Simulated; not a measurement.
LuFe₂PdO₄, settings compared

Input:

```yaml
crystal:
  lattice:
    - [3.576021, -0.017895, -0.034746]
    - [-1.803508, 3.253903, 0.093598]
    - [-0.074768, -1.947729, 8.779776]
  atoms:
    - { symbol: Lu, position: [0.074914, 0.023608, 0.001427] }
    - { symbol: Fe, position: [0.183031, 0.421188, 0.662242], spin: 3.0 }
    - { symbol: Fe, position: [0.827999, 0.589465, 0.339618], spin: 2.9 }
    - { symbol: O, position: [0.116678, 0.251113, 0.376093] }
    - { symbol: O, position: [0.904723, 0.765588, 0.634818] }
    - { symbol: O, position: [0.251993, 0.554942, 0.86983] }
    - { symbol: O, position: [0.671531, 0.367511, 0.119429] }
    - { symbol: Pd, position: [0.4873, 0.920404, 0.43724], spin: 0.5 }
kpoints:
  mp_grid: { grid: [6, 6, 2], shift: [0.5, 0.0, 0.0] }
magnetization:
  spin_polarized: true
scf:
  occupations: { method: fermi_dirac }
hamiltonian:
  pseudopotentials: { kind: paw }
  xc: pbe
total_charge: -1
basis:
  ecutwfc: 420
output:
  forces: true
  stress: true
  eigenvalues: true
```

The command:

```bash
dft run input.yaml --threads 1 --pin off --max-ram 2560MiB --backend cpu --events-out ev --progress --plain --runs-dir out
```

Origin of the cell: a cell with a point defect, so it need not be a known compound.

The smearing width isn't typed, so it takes its default of 0.1 eV.

Output of this run (shortened):

```
SCF iter   1: F=—  HF=-32936.798178 eV  Δρ=1.98e-1  dr2=5.74e2  dr2_m=3.17e0  M=4.945 μB ∫|m|=5.501 μB
SCF iter   2: F=—  HF=-32922.150957 eV  Δρ=7.78e-2  dr2=8.46e0  dr2_m=3.08e0  M=8.022 μB ∫|m|=8.108 μB  defer=31
SCF iter   3: F=—  HF=-32921.013460 eV  Δρ=4.78e-2  dr2=3.36e0  dr2_m=1.50e0  M=7.960 μB ∫|m|=8.056 μB  defer=98
SCF iter   4: F=—  HF=-32921.520650 eV  Δρ=1.56e-2  dr2=1.44e0  dr2_m=2.22e-2  M=7.845 μB ∫|m|=7.956 μB  defer=96
SCF iter   5: F=—  HF=-32921.300130 eV  Δρ=1.07e-2  dr2=8.14e-1  dr2_m=2.10e-2  M=7.859 μB ∫|m|=7.971 μB  defer=99
[… 11 lines left out …]
SCF iter  17: F=—  HF=-32921.202150 eV  Δρ=2.05e-5  dr2=3.29e-7  dr2_m=1.26e-7  M=7.959 μB ∫|m|=8.054 μB  defer=119
SCF iter  18: F=—  HF=-32921.202150 eV  Δρ=1.37e-5  dr2=3.28e-7  dr2_m=2.71e-8  M=7.959 μB ∫|m|=8.054 μB  defer=119
SCF iter  19: F=—  HF=-32921.202150 eV  Δρ=1.04e-5  dr2=1.99e-7  dr2_m=6.11e-9  M=7.959 μB ∫|m|=8.054 μB  defer=119
SCF iter  20: F=—  HF=-32921.202150 eV  Δρ=3.68e-6  dr2=1.51e-8  dr2_m=2.86e-9  M=7.959 μB ∫|m|=8.054 μB  defer=119
SCF iter  21: F=-32921.202150 eV  HF=-32921.202150 eV  Δρ=5.73e-6  dr2=7.35e-8  dr2_m=5.28e-9  M=7.959 μB ∫|m|=8.054 μB
SCF 1 converged in 21 iterations: F = -32921.202150 eV  dr2 = 7.35e-8
SCF converged after 21 iterations
Magnetization: 7.9594 μB (53.9797 up, 46.0203 down)
Absolute magnetization: 8.0543 μB (∫|ρ↑−ρ↓|, with the PAW one-centre terms)
Spin contamination: 0.0922 ħ² per cell (⟨S²⟩ above its minimum at these occupations)
Per-site moments (μB) at R_I (Å): [(0.012483, 0.838545), (3.020714, 0.756099), (2.916063, 0.814794), (0.210693, 0.840561), (0.246353, 0.828672), (0.076279, 0.756099), (0.056368, 0.814794), (0.500178, 0.868395)]
Free energy (F): -32921.202150 eV
Harris-Foulkes:  -32921.202150 eV  (|F-HF|=7.50e-8)
Internal energy: -32921.055596 eV  (E = F + TS)
E sigma→0 (E₀):  -32921.128873 eV
Entropy (-TS):   -0.146554 eV (-18.319 meV/atom)
Fermi energy:    14.257778 eV
--- Per-component energies (eV) ---
  E_band       = -786.828097
  E_kinetic    = 2343.600457
  E_local      = -16268.053769  (includes V_loc(G=0)·N_el)
  E_nonlocal   = 1454.511873
  E_hartree    = 6789.555294
  E_xc         = -923.072309
  E_vxc        = -1157.027577  (∫ρ·V_xc dr)
  E_paw        = -14504.320475  (= ΣΔE_a)
  E_vpaw       = -738.979607  (= ΣTr[D̂ρ^β])
  E_aug_tail   = 0.011452  (compensation charges beyond the density's cutoff)
  E_ewald      = -11813.288119
  E_smearing   = -0.146554  (= −TS)
  E_deformation_potential = -19.467563  (in the stress; not in F)
[… 5 lines left out …]
  atom   4  O      0.338260    -0.319738    -1.003587
  atom   5  O     -0.277193     0.008572     0.913264
  atom   6  O      0.097662     0.007769     3.742397
  atom   7  O      1.156641     0.563251    -1.253950
  atom   8  Pd     0.549042     2.260060     2.929536
  max |Σ_I F_I| component: 3.87e-5 eV/Å
--- Stress (GPa, compression-positive) ---
       16.668301       4.016964       3.311330
        4.016963       2.564829       2.878639
        3.311345       2.878633       5.055597
  P = ⅓ Tr σ = 8.0962 GPa (80.962 kbar)
```

The same input was run again with these changes:

1. `kpoints.mp_grid.shift` [0.5, 0.0, 0.0] → [0.5, 0.5, 0.5]
2. `kpoints.mp_grid.shift` [0.5, 0.0, 0.0] → [0.5, 0.5, 0.5]; `hamiltonian.hubbard` default → { sites: [{ species: Pd, l: d, u_eff: 6.0 }], double_counting: fll }; `scf.mixing.algorithm` default → anderson; `scf.mixing.beta` default → 0.7; `scf.mixing.ndim` default → 4
3. `scf.eigensolver.kind` default → davidson
4. `scf.mixing.preconditioner` default → ldos

```csv
run,end,SCF iterations,P (GPa),max force component (eV/Å),moment (μB),ΔE(σ→0) (meV/atom)
base,converged,21,–,3.742,7.96,0
1,converged,21,–,3.732,7.97,-0.55
2,converged,46,–,3.748,8.06,–
3,converged,22,–,3.742,7.96,0.00
4,converged,17,–,3.742,7.96,0.00
```

Energies are compared only where functional, datasets, charge and starting cell are the same.

Caveats of the base run: charged cell with a uniform background, whose pressure depends on convention; no spin-orbit coupling, though heavy elements are present; one start, so the magnetic state may not be the lowest; the k mesh is coarse if the cell is a metal.

The base run took 2.6 min on 1 thread of Arm Neoverse V2, on a shared host, peak memory 0.64 GiB, from the program's own first density.
